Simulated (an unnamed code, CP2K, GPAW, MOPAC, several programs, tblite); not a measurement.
## Ca3SbN (antiperovskite) from semi-empirical methods to plane-wave DFT

Ca3SbN in the antiperovskite structure, relaxed with r2SCAN in the unnamed code, was computed with several methods. It is cubic, Pm-3m (No. 221); conventional cell a = 4.847 Å, 22.77 Å³ an atom. Sb is surrounded by 12 Ca at 3.43 Å; N is surrounded by 6 Ca at 2.42 Å; Ca is surrounded by 2 N at 2.42 Å and 4 Sb at 3.43 Å. No spin polarisation and no zero-point or thermal motion; the cell was built from a prototype and may be hypothetical.

```
CELL_PARAMETERS angstrom
4.84682 0.00000 0.00000
0.00000 4.84682 0.00000
0.00000 0.00000 4.84682
ATOMIC_POSITIONS crystal
Sb 0.00000 0.00000 0.00000
N 0.50000 0.50000 0.50000
Ca 0.50000 0.50000 0.00000
Ca 0.50000 0.00000 0.50000
Ca 0.00000 0.50000 0.50000
```

Gaps and times are for a single point on this cell; volume and bulk modulus come from each method's own relaxation or energy curve at fixed shape. Times are rough, from shared hosts (Arm Neoverse V2), and each method has its own mesh and cell size. A dagger marks a closed or tiny gap in a crystal that DFT finds insulating: a failure of the method or a wrong SCF state. PM7 (MOPAC): levels, charges or heat of formation failed a check of plausibility, so no values are given. PM6 (MOPAC), PM7 (MOPAC), GFN1-xTB (tblite) treat a cluster of cells at its zone centre, which samples few k points: where these miss a band edge, the gap comes out too large for that reason alone. Gaps from k meshes are read at a limited set of points (mesh, symmetry points, PBE's band edges), so each method's own least gap may be somewhat smaller. xTB and the PM methods were fitted mostly to molecules, and can miss a solid's gap by electronvolts. Minimal bases can be far off for gaps. GLLB-SC's gap includes the derivative discontinuity. d marks a direct gap, i an indirect one (no mark: not told apart), a dash a value that wasn't computed or didn't pass its checks.

```tsv
method	kind	gap (eV)	own volume (Å³/atom)	bulk modulus (GPa)	atoms computed	processor time
light PBE (260 eV, its own mesh)	light plane-wave	0.26 d	–	–	5	0.96 s
GFN1-xTB (tblite)	tight binding	0.03†	–	–	40	–
PBE	semilocal	0.40 d	23.05	58	5	4.2 s
r2SCAN	semilocal	0.75 d	22.77	63	5	10 s
PBE/SZV (CP2K)	small basis	overlap 0.09†	–	–	5	–
PM6 (MOPAC)	semi-empirical	2.88	–	–	40	–
PBE/DZVP (CP2K)	small basis	0.31 d	23.48	53	5	–
PM7 (MOPAC)	semi-empirical	–	–	–	40	–
GLLB-SC (GPAW)	model potential	1.70	–	–	5	–
```

Against r2SCAN (0.75 eV) and with closed or daggered gaps left aside, the nearest gap at the points sampled is that of PBE (-0.34 eV) and the farthest that of PM6 (MOPAC) (+2.13 eV). r2SCAN is only a yardstick of convenience: semilocal gaps usually lie below measured ones, which GLLB-SC and hybrids aim to mend.

Volumes against r2SCAN's: PBE +1.2 %, PBE/DZVP (CP2K) +3.1 %.

Runs without a result: GFN2-xTB (tblite) (single point).

Spin-orbit coupling is left out, which matters wherever the heavy atoms make up the band edges.
